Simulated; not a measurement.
input.yaml

```yaml
crystal:
  lattice:
    - [4.4323202878, 0.0, 0.0]
    - [-2.2161601439, 3.838501967, 0.0]
    - [0.0, 0.0, 2.7873484112]
  atoms:
    - { symbol: Re, position: [1.0, 1.0, 1.0] }
    - { symbol: Re, position: [0.3333333333, 0.6666666667, 0.5] }
    - { symbol: Re, position: [0.6666666667, 0.3333333333, 0.5] }
hamiltonian:
  xc: blyp
  pseudopotentials:
    kind: paw
    paw:
      Re: "pseudopotentials/Re.paw"
basis:
  ecutwfc: 420
  fft_grid_basis: typed
kpoints:
  mp_grid: { grid: [11, 11, 15], shift: [0, 0, 0] }
magnetization:
  spin_polarized: false
scf:
  occupations: { method: fermi_dirac, width: 0.1 }
```

and its output:

```
Engine: dft, x86_64-unknown-linux-gnu
Pseudopotentials: kind: paw
Pseudopotential: Re, paw, valence charge 15, recommended cutoff 420 eV (normal) 
Functional definition: BLYP
  parameter beta = 0.0042
  parameter a = 0.04918
  parameter b = 0.132
  parameter c = 0.2533
  parameter d = 0.349
  exchange = b88_x(beta = beta)
  correlation = lyp_c(a = a, b = b, c = c, d = d)
Crystal: 3 atoms, lattice volume = 47.422 Å³
Basis set: ecut = 420 eV, 939 PW (Γ), exchange–correlation on 60×60×40 points (8 copies of the dense FFT grid, shifted against one another)
Bands: 27, of which v1, the nominal top of the filled ones, is band 23 counted from 1 (22 counted from 0)
Symmetry: 24 space group operations
Space group: P6/mmm (ITA 191), of the structure as read, at distance tolerance 3.6e-5 Å
k-points: 128 of 1815
Non-local potential: Re, projectors of the file, l = 0: 3, l = 1: 2, l = 2: 2, l = 3: 1
PAW form: soft (Blöchl's): semilocal exchange-correlation on the pseudo side does not see the compensation charge
PAW frozen core: Re, regenerated for the run's functional, and the local potential with it (the file was generated under x = pbe(κ = 0.804, μ = 0.2195149727645171), c = pbe(β = 0.06672455060314922))
PAW one-centre angular grid: Re, 590 points (default); XC on 64 Gauss nodes
Initial density: superposition of atomic densities (neutral atoms: chi_scale 0, normalization atom), corrected by the library's trained network
Initial wavefunctions: pseudopotential atomic-orbital guess
Functional: x = b88, c = lyp
SCF iter   1: F=—  HF=-32677.250150 eV  |F-HF|=—  |Δ(HF+E_count)|=         —  Δρ=1.77e-2  dr2=1.72e-1  ethr=1.77e-3  ⟨swp⟩=5.1  Hψ=12452  notcnv=0
SCF iter   2: F=—  HF=-32677.231848 eV  |F-HF|=—  |Δ(HF+E_count)|=   1.83e-2  Δρ=1.09e-2  dr2=7.04e-2  ethr=3.83e-4  ⟨swp⟩=1.0  Hψ=4483  notcnv=0
SCF iter   3: F=—  HF=-32677.222056 eV  |F-HF|=—  |Δ(HF+E_count)|=   9.79e-3  Δρ=9.30e-4  dr2=3.11e-4  ethr=1.56e-4  ⟨swp⟩=2.1  Hψ=5146  notcnv=0
SCF iter   4: F=—  HF=-32677.222107 eV  |F-HF|=—  |Δ(HF+E_count)|=   5.19e-5  Δρ=2.46e-4  dr2=3.35e-5  ethr=6.91e-7  ⟨swp⟩=2.8  Hψ=6566  notcnv=0
SCF iter   5: F=—  HF=-32677.222117 eV  |F-HF|=—  |Δ(HF+E_count)|=   9.17e-6  Δρ=4.94e-5  dr2=1.21e-6  ethr=7.45e-8  ⟨swp⟩=2.0  Hψ=4770  notcnv=0
SCF iter   6: F=-32677.222117 eV  HF=-32677.222117 eV  |F-HF|=7.71e-9  |Δ(HF+E_count)|=   2.99e-7  Δρ=9.22e-6  dr2=2.91e-8  ethr=2.22e-10  ⟨swp⟩=3.0  Hψ=8105  notcnv=0
SCF 1 converged in 6 iterations: F = -32677.222117 eV  dr2 = 2.91e-8
SCF converged after 6 iterations
Free energy (F): -32677.222117 eV
Harris-Foulkes:  -32677.222117 eV  (|F-HF|=7.71e-9)
Internal energy: -32677.147346 eV  (E = F + TS)
E sigma→0 (E₀):  -32677.184732 eV
Entropy (-TS):   -0.074770 eV (-24.923 meV/atom)
Fermi energy:    22.634296 eV
--- Per-component energies (eV) ---
  E_band       = -272.191077
  E_kinetic    = 1618.614866
  E_local      = -2488.185413  (includes V_loc(G=0)·N_el)
  E_nonlocal   = 148.391566
  E_hartree    = 885.221853
  E_xc         = -1195.282113
  E_vxc        = -891.417209  (∫ρ·V_xc dr)
  E_paw        = -26064.983853  (= ΣΔE_a)
  E_vpaw       = -430.035872  (= ΣTr[D̂ρ^β])
  E_aug_tail   = -0.000213  (compensation charges beyond the density's cutoff)
  E_ewald      = -5581.424375
  E_core_change = 0.500336  (= ΣΔE_core)
  E_smearing   = -0.074770  (= −TS)
  E_closure    = 0.000000  (closes the sum)
  Σ components = -32677.222117   (vs F -32677.222117, Δ=0.00e0)
```

Run time: the run behind this (3 atoms in its input) needed 1.6 s of wall time on 2 threads of Intel Xeon 6975P-C (Granite Rapids). The host was shared, and the program was a development build.
